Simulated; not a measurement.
input.yaml

```yaml
crystal:
  lattice:
    - [4.3841719083, 0.0, 0.0]
    - [-2.1920859542, 3.7968042471, 0.0]
    - [0.0, 0.0, 2.6079710407]
  atoms:
    - { symbol: Pd, position: [0.0, 0.0, 0.0] }
    - { symbol: Pd, position: [0.3333333333, 0.6666666667, 0.5] }
    - { symbol: Pd, position: [0.6666666667, 0.3333333333, 0.5] }
hamiltonian:
  xc: lda
  pseudopotentials:
    kind: paw
    paw:
      Pd: "pseudopotentials/Pd.paw"
basis:
  ecutwfc: 420
  fft_grid_basis: typed
kpoints:
  mp_grid: { grid: [9, 9, 14], shift: [0, 0, 0] }
magnetization:
  spin_polarized: false
scf:
  occupations: { method: fermi_dirac, width: 0.1 }
  lower_state_search: "off"
output:
  stress: true
```

Output

```
Warning: the record states the generating functional pbe (its physics header spells it `PBE`), which answers neither for hamiltonian.xc's functional nor for the lda family's — results may be inconsistent (PPs are generated against a specific XC)
Engine: dft, aarch64-unknown-linux-gnu
Pseudopotentials: kind: paw
Pseudopotential: Pd, paw, valence charge 18, recommended cutoff 420 eV (normal) 
Functional definition: SPW92
  exchange = slater_x
  correlation = pw_c
Crystal: 3 atoms, lattice volume = 43.412 Å³
Basis set: ecut = 420 eV, 879 PW (Γ)
Bands: 31, of which v1, the nominal top of the filled ones, is band 27 counted from 1 (26 counted from 0)
Symmetry: 24 space group operations
Space group: P6/mmm (ITA 191), of the structure as read, at distance tolerance 3.5e-5 Å
k-points: 96 of 1134
Non-local potential: Pd, projectors of the file, l = 0: 2, l = 1: 2, l = 2: 2, l = 3: 1
PAW form: soft (Blöchl's): semilocal exchange-correlation on the pseudo side does not see the compensation charge
PAW frozen core: Pd, regenerated for the run's functional, and the local potential with it (the file was generated under x = pbe(κ = 0.804, μ = 0.2195149727645171), c = pbe(β = 0.06672455060314922))
PAW one-centre angular grid: Pd, 590 points (default); XC on 64 Gauss nodes
Initial density: superposition of atomic densities (neutral atoms: chi_scale 0, normalization atom), corrected by the library's trained network
Initial wavefunctions: pseudopotential atomic-orbital guess
Functional: x = slater, c = lda
SCF iter   1: F=—  HF=-20533.464611 eV  |F-HF|=—  |Δ(HF+E_count)|=         —  Δρ=1.35e-2  dr2=6.67e-2  ethr=1.77e-3  ⟨swp⟩=5.2  Hψ=11306  notcnv=0
SCF iter   2: F=—  HF=-20533.453106 eV  |F-HF|=—  |Δ(HF+E_count)|=   1.15e-2  Δρ=6.90e-3  dr2=2.14e-2  ethr=1.24e-4  ⟨swp⟩=1.1  Hψ=3815  notcnv=0
SCF iter   3: F=—  HF=-20533.448662 eV  |F-HF|=—  |Δ(HF+E_count)|=   4.44e-3  Δρ=9.57e-4  dr2=4.48e-4  ethr=3.97e-5  ⟨swp⟩=2.5  Hψ=4190  notcnv=0
SCF iter   4: F=—  HF=-20533.448576 eV  |F-HF|=—  |Δ(HF+E_count)|=   8.60e-5  Δρ=3.12e-4  dr2=4.98e-5  ethr=8.30e-7  ⟨swp⟩=2.0  Hψ=4362  notcnv=0
SCF iter   5: F=—  HF=-20533.448572 eV  |F-HF|=—  |Δ(HF+E_count)|=   3.41e-6  Δρ=6.41e-5  dr2=7.48e-7  ethr=9.23e-8  ⟨swp⟩=1.2  Hψ=3042  notcnv=0
SCF iter   6: F=-20533.448572 eV  HF=-20533.448572 eV  |F-HF|=7.97e-8  |Δ(HF+E_count)|=   1.41e-7  Δρ=1.66e-5  dr2=8.97e-8  ethr=1.85e-10  ⟨swp⟩=4.1  Hψ=11009  notcnv=0
SCF 1 converged in 6 iterations: F = -20533.448572 eV  dr2 = 8.97e-8
SCF converged after 6 iterations
Free energy (F): -20533.448572 eV
Harris-Foulkes:  -20533.448572 eV  (|F-HF|=7.97e-8)
Internal energy: -20533.277143 eV  (E = F + TS)
E sigma→0 (E₀):  -20533.362857 eV
Entropy (-TS):   -0.171430 eV (-57.143 meV/atom)
Fermi energy:    20.001054 eV
--- Per-component energies (eV) ---
  E_band       = -402.006473
  E_kinetic    = 1543.136851
  E_local      = -5202.831636  (includes V_loc(G=0)·N_el)
  E_nonlocal   = 669.001394
  E_hartree    = 2109.961532
  E_xc         = -503.980769
  E_vxc        = -635.226164  (∫ρ·V_xc dr)
  E_paw        = -10868.616646  (= ΣΔE_a)
  E_vpaw       = -996.015093  (= ΣTr[D̂ρ^β])
  E_aug_tail   = 0.000540  (compensation charges beyond the density's cutoff)
  E_ewald      = -8281.990610
  E_core_change = 2.042201  (= ΣΔE_core)
  E_smearing   = -0.171430  (= −TS)
  E_closure    = 0.000000  (closes the sum)
  Σ components = -20533.448572   (vs F -20533.448572, Δ=0.00e0)
--- Stress (GPa, compression-positive) ---
       -0.091999       0.000000       0.000000
        0.000000      -0.091999      -0.000000
        0.000000      -0.000000       0.503038
  P = ⅓ Tr σ = 0.1063 GPa (1.063 kbar)
```

The run behind this (3 atoms in its input) took 2.9 s on 2 threads of Arm Neoverse V1. The host was shared, and the program was a development build.
